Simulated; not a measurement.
The calculation used DFT PBE, scalar-relativistic, plane waves, PAW. Settings: cutoff 420 eV, Γ-centred meshes spaced at most about 0.3 Å⁻¹, and about 0.25 Å⁻¹ or finer for metals (2π included), Gaussian smearing. No spin polarisation.

Temperature and zero-point effects are left out.

Task: Which of these relaxed structures of Ti₂SiSe₂ is the lowest in energy?
A.

```
CELL_PARAMETERS angstrom
4.09944 0.00000 0.00000
-2.04972 3.55022 0.00000
0.00000 0.00000 8.42261
ATOMIC_POSITIONS crystal
Ti 0.33333 0.66667 0.50000
Ti 0.66667 0.33333 0.50000
Si 0.00000 0.00000 0.00000
Se 0.00000 0.00000 0.68278
Se 0.00000 0.00000 0.31722
```

B.

```
CELL_PARAMETERS angstrom
-2.38438 2.38438 4.18039
2.38438 -2.38438 4.18039
2.38438 2.38438 -4.18039
ATOMIC_POSITIONS crystal
Ti 0.75000 0.25000 0.50000
Ti 0.25000 0.75000 0.50000
Si 0.00000 0.00000 0.00000
Se 0.65782 0.65782 0.00000
Se 0.34218 0.34218 0.00000
```

Result: B. The other, A, lies 0.67 eV/atom higher. Forms: B I4/mmm; A P6/mmm. Counting Se or Si atoms around Ti (for each partner element, those within 1.25 times its shortest distance or 1.15 times the sum of covalent radii, where it is the nearest in units of that sum or under 1.3; a plus sign parts groups by distance over the sum of covalent radii): B has Ti 4+4; A has Ti 6. B holds Se–Se pairs (shortest 2.64 Å); in A the shortest Se–Se distance is 3.08 Å. Both come from invented guesses. The lowest form computed isn't among them: it has space group P4/mbm (No. 127), 17.2 Å³/atom and lies 13 meV/atom below the best shown.

Cells relaxed within their symmetry can be saddle points. Some candidate types were left out of the draw beforehand, so a known form may be missing.
